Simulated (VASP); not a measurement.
NiO:

```
CELL_PARAMETERS angstrom
0.00000 2.06217 2.06217
2.06217 0.00000 2.06217
2.06217 2.06217 0.00000
ATOMIC_POSITIONS crystal
Ni 0.00000 0.00000 0.00000
O 0.75000 0.75000 0.75000
```

The cell was built by a generator and needn't be a form met in nature.

| Item | Value |
| --- | --- |
| Program | VASP 6.6.1 |
| Task | single point |
| Functional | PBE |
| Potentials or basis | VASP PAW PBE potentials, release 64 (Ni, O) |
| Cutoff | 520 eV |
| k mesh | 11 × 11 × 11 |
| Occupations | fermi-dirac, width 0.05 eV |
| Spin | collinear spin, ferromagnetic start |
| Starting moments | [1.0, 0.0] μB |

On this cell: pressure 60.6 GPa; largest force zero by symmetry; net moment 1.01 μB per cell; site moments Ni +0.80; O +0.18 μB; band gap on the k mesh none (metal or under the smearing width).

The same run follows on a disturbed copy (atoms moved at random, drawn with an rms of 0.05 Å):

```
CELL_PARAMETERS angstrom
0.00000 2.06217 2.06217
2.06217 0.00000 2.06217
2.06217 2.06217 0.00000
ATOMIC_POSITIONS crystal
Ni 0.00136 0.00622 0.97990
O 0.74031 0.76999 0.73535
```

What does the disturbed cell give?

The energy (extrapolated to zero smearing) moves by +7.0 meV/atom; pressure 60.8 GPa; largest force 0.670 eV/Å; net moment 0.99 μB per cell; site moments Ni +0.79; O +0.18 μB; band gap on the k mesh none (metal or under the smearing width).

Forces in eV/Å, atoms in the order of the input:
```
Ni   0.647 -0.168  0.050
O   -0.647  0.168 -0.050
```

Stress tensor (GPa, compression positive):
```
60.65  0.80 -2.06
 0.80 60.92  7.45
-2.06  7.45 60.94
```

Caveats: a cell with one magnetic atom can't hold antiferromagnetic order, which such compounds often take; semilocal functionals often make such compounds metallic where correlation or magnetic order opens a gap, which also shifts bond lengths; the pressure on the cell as given is tens of GPa (some runs); the cell as given lies far from equilibrium (some runs).

Of two timed runs behind this (PBE single point; inputs of 2 atoms), the shorter needed 78 s of wall time and the longer 12 min, on one MPI rank of Intel Xeon Platinum 8375C (Ice Lake). Launch command: `mpirun -np 1 vasp_std > vasp.out`. The hosts were shared with other jobs, which can slow a run.
